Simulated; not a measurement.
# Calculated XPS core lines for K3B6BrO10

Cell: a diffraction structure from the COD, its atoms then relaxed with PBE in this cell, repeated to a supercell; a hole's nearest image is 8.3 Å away.

Space group R3m:H (No. 160); a = 10.1252, c = 8.8687 Å, γ = 120.00°.

| site | Wyckoff | site symmetry | x | y | z |
| --- | --- | --- | --- | --- | --- |
| K1 | 9b | .m | 0.1800 | 0.3599 | 0.8821 |
| B7 | 9b | .m | 0.0872 | 0.1745 | 0.5457 |
| B13 | 9b | .m | 0.3007 | 0.1503 | 0.6608 |
| Br19 | 3a | 3m | 0.0000 | 0.0000 | 0.9990 |
| O21 | 3a | 3m | 0.0000 | 0.0000 | 0.5538 |
| O23 | 9b | .m | 0.1105 | 0.8895 | 0.3880 |
| O29 | 18c | 1 | 0.2338 | 0.2349 | 0.6245 |

One atom of each set is listed; the run and its k-mesh use a cell of 40 atoms with edges of 8.31, 8.31, 8.31 Å.

The numbers come from a DFT calculation (PBE, plane waves and PAW, scalar-relativistic, 420 eV cutoff, Γ-centred 3×3×3 k-points, fixed occupations).

Each value is a total-energy difference between the cell with one core hole and the ground state (ΔSCF), counted from the top of the valence band. The valence electrons get no spin in the cell with the hole, so they can't polarise against the unpaired core electron; that puts absolute values high, by some tenths of an eV and in some cases by about 1 eV. The periodic images are corrected with the calculated ε∞ = 2.65, 2.65, 2.48.

Ground-state potentials at the O nuclei, against atom 23:

```
atom                                              first shell  ΔV (V)
  21                                            3 B at 1.53 Å    1.09
  29  2 B at 1.37–1.47 Å, angle 124°; also 2 K at 2.78–2.79 Å    0.23
  23       2 B at 1.38–1.46 Å, angle 129°; also 2 K at 2.85 Å    0.00
```

**Question.** The potential gives the initial-state shift. What are the full O 1s shifts against atom 23, with the screening of the hole?

**Answer.** atom 29: 0.23 eV (final-state part -0.01 eV); atom 21: 0.86 eV (final-state part -0.23 eV).

The program doubts some values: the potential far from the hole hasn't levelled off. Shifts between sites are good to a few tenths of an eV; absolute PBE values can be off by an eV or more. Multiplets, satellites and widths aren't calculated.

Run time: the run behind this (40 atoms in its input) needed 11 min (wall time) on one thread of Intel Xeon 6975P-C (Granite Rapids). The command was `dft run input.yaml --threads 1 --pin off --max-ram 3072MiB --backend cpu --events-out ev --progress --plain --runs-dir out`. The host was shared, so the time is rough. The program was a development build.
